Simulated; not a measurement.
InSe (GaSe-type monolayer) was put through the program (plane waves). The starting cell comes from a relaxation with r2SCAN.

The cell given to it:
```
In Se
1.0
     4.03722    0.00000    0.00000
    -2.01861    3.49633    0.00000
     0.00000    0.00000   33.76518
In Se
2 2
Direct
  0.33333 0.66667 0.36719
  0.33333 0.66667 0.28437
  0.66667 0.33333 0.40457
  0.66667 0.33333 0.24699
```
The sheet repeats along a and b alone.

The output, standing remarks left out:
```
Pseudopotential: In, paw, valence charge 13, recommended cutoff 420 eV
Pseudopotential: Se, paw, valence charge 16, recommended cutoff 420 eV
Crystal: 4 atoms, lattice volume = 476.611 Å³
Basis set: ecut = 420 eV, 9341 PW (Γ)
Bands: 35, of which v1, the nominal top of the filled ones, is band 29 counted from 1 (28 counted from 0)
Symmetry: 12 space group operations
Space group: P-6m2 (ITA 187)
k-points: 7 of 36 (time reversal used)
Exchange kernel: α = 0.2500, screened, ω = 0.2079 Å⁻¹, Wigner–Seitz truncation, v(0) = 1046.7992 eV·Å³, q-mesh 6×6×1
preconditioner: auto → none  [insulator: Δε(μ)=2.247 eV  σ=0.020 eV  ℏωp=10.5 eV]
relax step 1: F+E_penalty+E_count = -22146.95294611 eV  max|allowed force component| = 6.586e-2 eV/Å  Δτ_max = 0.0000 Å  P = -0.107 N/m  Ω = 476.611 Å³
relax step 2: F+E_penalty+E_count = -22146.95205267 eV  max|allowed force component| = 1.164e-1 eV/Å  Δτ_max = 0.0205 Å  P = +0.219 N/m  Ω = 477.467 Å³  (rejected)
relax step 3: F+E_penalty+E_count = -22146.95343887 eV  max|allowed force component| = 2.344e-3 eV/Å  Δτ_max = 0.0088 Å  P = +0.007 N/m  Ω = 477.067 Å³
relax step 4: F+E_penalty+E_count = -22146.95346362 eV  max|allowed force component| = 2.348e-3 eV/Å  Δτ_max = 0.0000 Å  P = +0.007 N/m  Ω = 477.067 Å³  (SCF on a basis re-selected at this cell)
Free energy (F): -22146.953464 eV
Fermi energy:    -5.285600 eV
--- Forces (eV/Å), atoms counted from 1 ---
  atom   1  In      0.00000      0.00000      0.00235
  atom   2  In      0.00000      0.00000    -0.00235
  atom   3  Se      0.00000      0.00000      0.00098
  atom   4  Se      0.00000      0.00000    -0.00098
--- 2D stress c σ (N/m, compression-positive) ---
        0.006974       0.000000       0.000000
        0.000000       0.006974       0.000000
        0.000000       0.000000       0.000000
  P = ½ c Tr σ = 0.0070 N/m
--- Relaxed structure (3 steps of the walk, 2 accepted, 1 SCFs on fresh bases) ---
  F+E_penalty+E_count = -22146.95346362 eV   max|allowed force component| = 2.348e-3 eV/Å
  cell:  # Å, volume = 477.0671 Å³
    - [4.039149, 0.000000, 0.000000]
    - [-2.019575, 3.498006, 0.000000]
    - [0.000000, 0.000000, 33.765176]
  atoms:
    - { symbol: In, position: [0.333333, 0.666667, 0.367209] }
    - { symbol: In, position: [0.333333, 0.666667, 0.284350] }
    - { symbol: Se, position: [0.666667, 0.333333, 0.404312] }
    - { symbol: Se, position: [0.666667, 0.333333, 0.247247] }
```

Question: Which of these blocks stood in the input: relax, gw, phonons, dielectric, magnetization (spin_orbit)?

Answer: relax. The relax steps with a changing cell volume need the relax block with cell.

Question: Which k mesh was typed?

Answer: 6×6×1, Γ-centred.

Question: How were the bands filled?

Answer: With smearing of width σ = 0.02 eV (Fermi-Dirac in this run).

Question: Which functional?

Answer: HSE06. The lines shown narrow the functional down without fixing it; this is the one that was run.

Question: What wall time did it need on 1 × NVIDIA H100 80GB HBM3 with 2 threads of AMD EPYC 7R13 Processor (Zen 3), with other jobs on the host, load about 5.1 per core, and how much host memory at the peak?

Answer: About 2.7 min, with a peak of 4.6 GiB.

Simulation only: spin-unpolarised, and no claim that this is the phase found in nature.
